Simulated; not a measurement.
Trial structures of Cd4Te: starts and ends

Computed with DFT PBE, scalar-relativistic, plane waves, PAW. All cells share a 420 eV cutoff and Γ-centred k meshes spaced at most about 0.3 Å⁻¹ (about 0.25 or finer for metals, 2π included). No spin polarisation in the final relaxations.

Each guess was relaxed in cell and atoms at zero pressure, within the symmetry of its start. Temperature and zero-point effects are left out. Coordination counts Cd atoms around Te (those within 1.25 times the shortest such distance or 1.15 times the sum of covalent radii; a plus sign parts nearer from farther groups; the shortest distance is added where it is long for a bond).

| guess | made from | start group | V start (Å³/atom) | end group | V end (Å³/atom) | coordination at the end | gap on mesh (eV) | E over the lowest end (meV/atom) |
| --- | --- | --- | --- | --- | --- | --- | --- | --- |
| 1 | Mn4N type | Pm-3m | 24.4 | Pm-3m | 32.1 | Te 12+8 from 3.8 Å | 0 | 225 |
| 2 | random cell | Pm-3m | 30.8 | Pm-3m | 39.4 | Te 6 | 0 | 315 |
| 3 | LuAg4 type | I4/m | 23.0 | I4/m | 25.3 | Te 12 | 0 | 0 |
| 4 | random cell | F-43m | 30.6 | ? | ? | ? | ? | ? |
| 5 | MnGa4 type | Im-3m | 25.5 | Im-3m | 33.7 | Te 8 | 0 | 247 |

Guess 4 as it starts:

```xyz
5
Lattice="0.0000 4.2442 4.2442 4.2442 0.0000 4.2442 4.2442 4.2442 0.0000" Properties=species:S:1:pos:R:3 pbc="T T T"
Cd    2.9271    2.9271    2.9271
Cd    5.5614    5.5614    2.9271
Cd    5.5614    2.9271    5.5614
Cd    2.9271    5.5614    5.5614
Te    6.3663    6.3663    6.3663
```

Question: Predict the end of this guess and its energy over the lowest end.

Answer: It ends in space group F-43m (No. 216), with a = 8.478 Å, 30.5 Å³/atom and no gap. It lies 103 meV/atom over the lowest end, above guess 3 and below guess 1. Counting Cd atoms around Te, this end has Te 12 from 3.5 Å and the lowest (guess 3) has Te 12.

```cif
data_structure
_symmetry_space_group_name_H-M 'P 1'
_symmetry_Int_Tables_number 1
_cell_length_a 5.9952
_cell_length_b 5.9952
_cell_length_c 5.9952
_cell_angle_alpha 60.000
_cell_angle_beta 60.000
_cell_angle_gamma 60.000
_cell_volume 152.37
loop_
_atom_site_label
_atom_site_type_symbol
_atom_site_fract_x
_atom_site_fract_y
_atom_site_fract_z
_atom_site_occupancy
Cd1 Cd 0.87513 0.37496 0.37496 1
Cd2 Cd 0.37496 0.87513 0.37496 1
Cd3 Cd 0.37496 0.37496 0.87513 1
Cd4 Cd 0.37496 0.37496 0.37496 1
Te1 Te 0.75000 0.75000 0.75000 1
```

The zero of energy is the elements' standard structures at the same level; no fitted shifts are applied.

Question: Is the lowest end bound against the elements?

Answer: No: its formation energy is +0.06 eV/atom. A positive value: parting into the elements would lower its energy.

Spin–orbit coupling, which can matter for Te, is left out. The reference form of Te is held partly by dispersion forces, which this level lacks. Cells relaxed within their symmetry can be saddle points. A lower structure may well exist outside this small set. Some candidate types were left out of the draw beforehand, so a known form may be missing.

Energy rises with volume across all five ends, from the dense LuAg4-type cell to the open six-coordinate one. The number of Cd neighbours around Te doesn't order them as well, since guess 1 has the largest shell yet lies above guess 4. This suggests that efficient packing, which preserves Cd–Cd metallic cohesion, matters more than the count around Te.

Guess 4 fits this picture. Its Cd atoms form a network of corner-sharing tetrahedra like that of a cubic Laves phase, with contacts close to those in elemental cadmium, but half of the large-atom sites are empty. Its Te neighbours at 3.5 Å are too distant to count as twelve normal Cd–Te bonds.

The positive formation energy and absent gaps make chemical sense. One Cd per Te already supplies the electrons needed to fill the Te 5p shell, as in semiconducting CdTe, so the excess Cd contributes mainly metallic states. Because CdTe is itself bound against the elements, separation into CdTe and cadmium should be more favourable still than separation into the elements.

Timing: 5 of the runs behind this (PBE cell relaxation; inputs of 5 atoms) took 27 s to 8.5 min of wall time each (median 65 s), on one thread of Intel Xeon at 2.7 GHz. Launch command: `dft run input.yaml --threads 1 --pin off --max-ram 2560MiB --backend cpu --events-out ev --progress --plain --runs-dir out`. The hosts were shared, so the times are rough. The program was a development build.
